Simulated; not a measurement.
# Ta6Ti7N13: short dynamics, then relaxation

A packing of 26 atoms, thrown in at random and pushed apart as soft spheres with like charges further apart (13 N, 6 Ta, 7 Ti) went through Langevin stages in a fixed cell of 10.96 Å³/atom, at one k point, without spin and with a Fermi–Dirac width of kT (0.05 eV at least). Level of theory: DFT PBE, scalar-relativistic, plane waves, PAW.

```json
{"thermostat (K)": "4000", "duration (fs)": "48", "friction (1/fs)": "0.030", "cutoff (eV)": "320", "mean T (K)": "4593", "mean P (GPa)": "39.5", "mean square displacement (Å²)": "0.40"}
{"thermostat (K)": "4000", "duration (fs)": "258", "friction (1/fs)": "0.030", "cutoff (eV)": "420", "mean T (K)": "3758", "mean P (GPa)": "29.0", "mean square displacement (Å²)": "0.67"}
{"thermostat (K)": "2880", "duration (fs)": "198", "friction (1/fs)": "0.030", "cutoff (eV)": "420", "mean T (K)": "2848", "mean P (GPa)": "27.0", "mean square displacement (Å²)": "0.43"}
{"thermostat (K)": "1600", "duration (fs)": "182", "friction (1/fs)": "0.030", "cutoff (eV)": "420", "mean T (K)": "1465", "mean P (GPa)": "16.3", "mean square displacement (Å²)": "0.24"}
{"thermostat (K)": "300", "duration (fs)": "232", "friction (1/fs)": "0.030", "cutoff (eV)": "420", "mean T (K)": "371", "mean P (GPa)": "10.3", "mean square displacement (Å²)": "0.08"}
```

Means run over the second half of a stage; pressure includes the kinetic part; displacements count from the stage's start, the atoms' common shift taken off. In so short a run the atoms moved about a bond length or less in the hot stages, so this is an annealed packing, not a quenched equilibrium liquid.

Cell and atoms were then relaxed on coarser meshes and computed once more: Plane waves to 420 eV, a k mesh through Γ of 6×5×5 on the computed 26-atom cell and Gaussian smearing (0.10 eV); no spin polarisation.

Problem. What structure is left?

Solution. One draw of many: 11.25 Å³/atom with no gap on the mesh, 0.95 eV/atom below the elements' standard states (static lattices, no corrections for gases) (a random packing after short dynamics, relaxed).

Counting as bonded all pairs within 1.2 times the summed covalent radii, but none from a metal cation to another cation:

```json
{"atom → neighbour": "N → N", "mean count": "0.15", "mean length (Å)": "1.47", "spread (Å)": "0.00"}
{"atom → neighbour": "N → Ta", "mean count": "2.46", "mean length (Å)": "2.20", "spread (Å)": "0.16"}
{"atom → neighbour": "N → Ti", "mean count": "3.08", "mean length (Å)": "2.21", "spread (Å)": "0.17"}
{"atom → neighbour": "Ta → N", "mean count": "5.33", "mean length (Å)": "2.20", "spread (Å)": "0.16"}
{"atom → neighbour": "Ti → N", "mean count": "5.71", "mean length (Å)": "2.21", "spread (Å)": "0.17"}
```

Angles between all pairs of such bonds at an atom (mean ± spread): 104 ± 31° at N, 104 ± 31° at Ta, 104 ± 32° at Ti.

```xyz
26
Lattice="6.2218 0.2234 -0.5442 0.2365 7.0574 -0.5749 -0.5814 -0.6024 6.7672" Properties=species:S:1:pos:R:3 pbc="T T T"
Ti    4.6937    6.6349    1.6721
Ti    5.6839    3.0879    0.1274
Ti    3.4907    1.6637    4.8223
Ti   -0.0605    1.6241    3.2168
Ti   -0.1297    0.0698    5.4935
Ti    1.2111    2.8491    5.6873
Ti    1.1392    4.4150    3.3316
N     5.3877    2.4171    4.7777
N     5.2397    3.6531    2.1838
N     1.4523    1.2845    4.5255
N     2.7824    3.6873    4.4893
N     1.8004    3.0269    2.1146
N     0.1529    0.9842    0.9209
N     3.5791    2.6402   -0.0619
N     0.3611    6.4141    2.7466
N     0.4529    4.8760    5.2824
N     2.7416    6.3531    0.9273
N     1.2792    3.8399    1.0018
N     4.1649    6.5411    4.1150
N     4.9435    5.3420   -0.0684
Ta    3.3949    4.3286    1.2011
Ta    2.6162    5.4578    5.6361
Ta    0.6653    6.0365    0.5625
Ta    4.7279    4.3680    4.0130
Ta    2.3218    1.3616    1.0637
Ta    2.3750    6.7445    2.9505
```

The final mesh leaves forces up to 0.23 eV/Å and stresses up to 0.4 GPa: the relaxation ran on a coarser mesh, so the cell's shape, its bonds and its energy belong partly to that mesh.

Spin-orbit coupling is left out, which matters for the bands of heavy elements. Spin polarisation was left out, and a magnetic state may lie lower.

Cost: 6 runs of about 70 core-minutes in all (earlier runs that led there not counted), on Arm Neoverse V1 (shared hosts).